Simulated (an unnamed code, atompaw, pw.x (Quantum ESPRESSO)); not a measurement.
**What a changed setting does to a pw.x run (fcc Al)**

Potential: PAW, atompaw 4.2.0.5, PBE; core [Ne], reference 3s2 3p1; waves: 3s (bound): rc 2.22 bohr; 3s channel at 0.2 Ry: rc 2.22 bohr; 3p (bound): rc 2.18 bohr; 3p channel at 1.75 Ry: rc 2.18 bohr; 3d channel at 0.25 Ry: rc 2.22 bohr; 3d channel at 1.7 Ry: rc 2.22 bohr; local part: bessel scheme, radius 1.92 bohr; core correction: smooth core density matched at 2.02 bohr; augmentation: sinc compensation charge, radius 1.82 bohr; PAW radius 2.22 bohr; waves and projectors: custom polynom gramschmidtortho.

The reference run (k-mesh 14³, cutoffs 40/400 Ry, Fermi–Dirac 0.01 Ry, mixing_beta 0.4, conv_thr 1e-9, no spin) gives -0.05 GPa at 16.527 Å³/atom, where all-electron LAPW gives -0.17 GPa. This run, with its own iteration cap, changes ecutwfc to 5, a wrong or extreme entry chosen on purpose.

```
&control
  calculation='scf', prefix='x', pseudo_dir='./', outdir='./tmp', tstress=.true., disk_io='none'
/
&system
  ibrav=0, nat=1, ntyp=1, ecutwfc=5, ecutrho=400, nbnd=8,
  occupations='smearing', smearing='fd', degauss=0.01
/
&electrons
  conv_thr=1e-09, mixing_beta=0.4, electron_maxstep=70
/
ATOMIC_SPECIES
Al 1.0 Al.UPF
CELL_PARAMETERS angstrom
  0.00000000 2.02172157 2.02172157
  2.02172157 0.00000000 2.02172157
  2.02172157 2.02172157 0.00000000
ATOMIC_POSITIONS crystal
Al 0.0000 0.0000 0.0000
K_POINTS automatic
14 14 14 0 0 0
```

```bash
pw.x < Al.scf.in > Al.scf.out
```

Q: How does the run end?

A: It stops with "cdiaghg: S matrix not positive definite".

```
Message from routine setup:
     using ibrav=0 with symmetry is DISCOURAGED, use correct ibrav instead
     lattice parameter (alat)  =       5.4030  a.u.
     unit-cell volume          =     111.5297 (a.u.)^3
     number of electrons       =         3.00
     number of Kohn-Sham states=            8
     kinetic-energy cutoff     =       5.0000  Ry
     charge density cutoff     =     400.0000  Ry
     scf convergence threshold =      1.0E-09
     Exchange-correlation= SLA PW PBX PBC
     number of k points=   104  Fermi-Dirac smearing, width (Ry)=  0.0100
     negative rho (up, down):  3.039E-05 0.000E+00
     Error in routine cdiaghg (34):
     S matrix not positive definite
```

The run took about 1.7 s on one core of a shared host (AMD EPYC 7R43 64-Core Processor, 256 threads, 1004 GiB, load 101).

Quantum ESPRESSO was version 7.5.
